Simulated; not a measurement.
Method: DFT PBE, scalar-relativistic, plane waves, PAW. Settings: cutoff 420 eV, Γ-centred meshes spaced at most about 0.3 Å⁻¹, and about 0.25 Å⁻¹ or finer for metals (2π included), Gaussian smearing. No spin polarisation.

These are static total energies at zero pressure.

Two relaxed structures of IrC3:

1.

```
CELL_PARAMETERS angstrom
4.09438 0.00000 0.00000
0.00000 4.09438 0.00000
0.00000 0.00000 4.09438
ATOMIC_POSITIONS crystal
Ir 0.00000 0.00000 0.00000
Ir 0.50000 0.50000 0.50000
C 0.00000 0.50000 0.25000
C 0.00000 0.50000 0.75000
C 0.25000 0.00000 0.50000
C 0.75000 0.00000 0.50000
C 0.50000 0.75000 0.00000
C 0.50000 0.25000 0.00000
```

2.

```
CELL_PARAMETERS angstrom
-1.75637 1.75637 2.83446
1.75637 -1.75637 2.83446
1.75637 1.75637 -2.83446
ATOMIC_POSITIONS crystal
Ir 0.00000 0.00000 0.00000
C 0.50000 0.50000 0.00000
C 0.25000 0.75000 0.50000
C 0.75000 0.25000 0.50000
```

Question: Which would you expect to be lower, and how large is the difference?

Answer: Cell 1 is lower, by 273 meV/atom. Cell 1 has the A15 type, space group Pm-3n (No. 223), 8.6 Å³/atom and no gap on its mesh; cell 2 has Ir and C ordered on fcc sites, space group I4/mmm (No. 139), 8.7 Å³/atom and no gap. Counting C atoms around Ir (those within 1.25 times the shortest such distance or 1.15 times the sum of covalent radii; a plus sign parts nearer from farther groups), cell 1 has Ir 12 and cell 2 has Ir 8+4. Even the lower one lies +2.67 eV/atom against the reference forms of the elements (uncorrected), so neither is stable at this level. Both come from invented guesses. The lowest form computed isn't among them: it has space group Im-3m (No. 229), 8.9 Å³/atom and lies 0.37 eV/atom below the best shown.

Spin–orbit coupling, which can matter for Ir, is left out. Cells relaxed within their symmetry can be saddle points. Some types were kept out of the candidates beforehand, so the set may lack a known form.
